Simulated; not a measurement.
BeRu: convergence with k mesh

BeRu:

```xyz
2
Lattice="2.2883 0.0000 0.0000 0.0000 2.2883 0.0000 0.0000 0.0000 3.7829" Properties=species:S:1:pos:R:3 pbc="T T T"
Be    1.1184    1.1342   -0.0002
Ru    1.1163    1.1529    1.8834
```

The cell was built by a generator and needn't be a form met in nature.

The cell isn't the ideal one: atoms moved at random, drawn with an rms of 0.05 Å.

```yaml
Program: an electronic-structure code
Task: convergence study
Functional: PBE
Potentials_or_basis: JTH PAW
Cutoff: "1800 eV (not typed: the program's choice for these potentials)"
k_mesh: 4 × 4 × 2
Occupations: gaussian, width 0.1 eV
Spin: no spin polarisation
```

These are the settings of the first run; the series varies k mesh, with any setting tied to it.

Hardware: 2 threads of Arm Neoverse V1, with other jobs on the host.

Task: The values tried are 4 × 4 × 2, 4 × 4 × 3, 5 × 5 × 4, 7 × 7 × 4, 8 × 8 × 5, 10 × 10 × 6, 13 × 13 × 8, 16 × 16 × 10, 19 × 19 × 12, loosest first. From which on does the largest force stay within 0.005 eV/Å of the tightest run that finished?

Result: From 7 × 7 × 4 on.

```csv
k mesh,"energy less the tightest run, at zero smearing (meV/atom)",pressure (GPa),largest force (eV/Å),SCF cycles,CPU time (s),peak memory (GiB)
4 × 4 × 2,-111.78,94.99,0.341,8,3.8,0.39
4 × 4 × 3,65.70,99.87,0.361,10,6.8,0.41
5 × 5 × 4,-85.36,93.77,0.333,8,10,0.49
7 × 7 × 4,35.53,95.14,0.327,8,18,0.59
8 × 8 × 5,-27.94,93.85,0.325,8,30,0.73
10 × 10 × 6,11.79,94.05,0.321,8,54,1
13 × 13 × 8,5.55,93.89,0.322,8,130,1.9
16 × 16 × 10,-0.43,94.07,0.324,8,230,3.2
19 × 19 × 12,0.00,94.31,0.324,8,400,4.9
```

Against the tightest run, the energy stays within 1 meV/atom from 16 × 16 × 10 on. Not settled before the last step: the pressure (to 0.1 GPa). Meshes of other sizes hit other points, so gaps and Fermi surfaces needn't settle smoothly. The tightest run that finished is the yardstick and may itself not be fully converged.
